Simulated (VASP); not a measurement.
## From VASP inputs to the unnamed code: BaF2 (strained fluorite)

INCAR

```
EDIFF = 1E-7
PREC = Accurate
LCHARG = .FALSE.
LWAVE = .FALSE.
NBANDS = 19
SIGMA = 0.01
ISIF = 2
NSW = 0
ENCUT = 520
LASPH = .TRUE.
ALGO = Normal
LREAL = .FALSE.
NELM = 120
IBRION = -1
ISMEAR = 0
METAGGA = R2SCAN
```

KPOINTS

```
KPOINTS created by Atomic Simulation Environment
0
Gamma
8 8 8
0 0 0
```

KPOINTS_OPT

```
special points
7
Reciprocal
0.0000000000 0.0000000000 0.0000000000 1
0.5000000000 0.0000000000 0.5000000000 1
0.6250000000 0.2500000000 0.6250000000 1
0.3750000000 0.3750000000 0.7500000000 1
0.5000000000 0.5000000000 0.5000000000 1
0.5000000000 0.2500000000 0.7500000000 1
0.0000000000 0.2395830000 -0.2395830000 1
```

POSCAR

```
Ba F
 1.0000000000000000
     0.2026734383000000    3.1449790215000002    3.1449790215000002
     3.1449790215000002    0.2026734383000000    3.1449790215000002
     3.1449790215000002    3.1449790215000002    0.2026734383000000
 Ba  F
   1   2
Cartesian
  0.0000000000000000  0.0000000000000000 -0.0000000000000000
  1.5782607845242509  1.5782607845242509  1.5782607845242509
  4.9143706967757490  4.9143706967757490  4.9143706967757490
```

VASP ran with the recommended PBE PAW datasets (24 valence electrons in the cell).

Translate these files to an unnamed-code input.



```yaml
crystal:
  lattice:
    - [0.2026734383, 3.1449790215, 3.1449790215]
    - [3.1449790215, 0.2026734383, 3.1449790215]
    - [3.1449790215, 3.1449790215, 0.2026734383]
  atoms:
    - { symbol: Ba, position: [0.0, 0.0, 0.0] }
    - { symbol: F, position: [0.243084917, 0.243084917, 0.243084917] }
    - { symbol: F, position: [0.756915083, 0.756915083, 0.756915083] }
kpoints:
  mp_grid: { grid: [8, 8, 8] }
  band_path:
    path:
      - [0.0, 0.0, 0.0]
      - [0.5, 0.0, 0.5]
      - [0.625, 0.25, 0.625]
      - [0.375, 0.375, 0.75]
      - [0.5, 0.5, 0.5]
      - [0.5, 0.25, 0.75]
      - [0.0, 0.239583, -0.239583]
    npoints: 1
hamiltonian:
  xc: r2scan
scf:
  occupations: { method: fixed }
  n_extra_bands: 4
output:
  forces: true
  stress: true
  eigenvalues: true
```

Other inputs would serve too.

Datasets and cutoffs are each program's own. VASP's cell holds 24 valence electrons and the unnamed code's 24. The unnamed code's stress includes a Pulay correction; VASP's doesn't.

The r2SCAN single point behind this (3 atoms in its input) took 3.4 min on one MPI rank of Intel Xeon Platinum 8488C. Command: `mpirun -np 1 vasp_std`. The host was shared, so the time is rough.
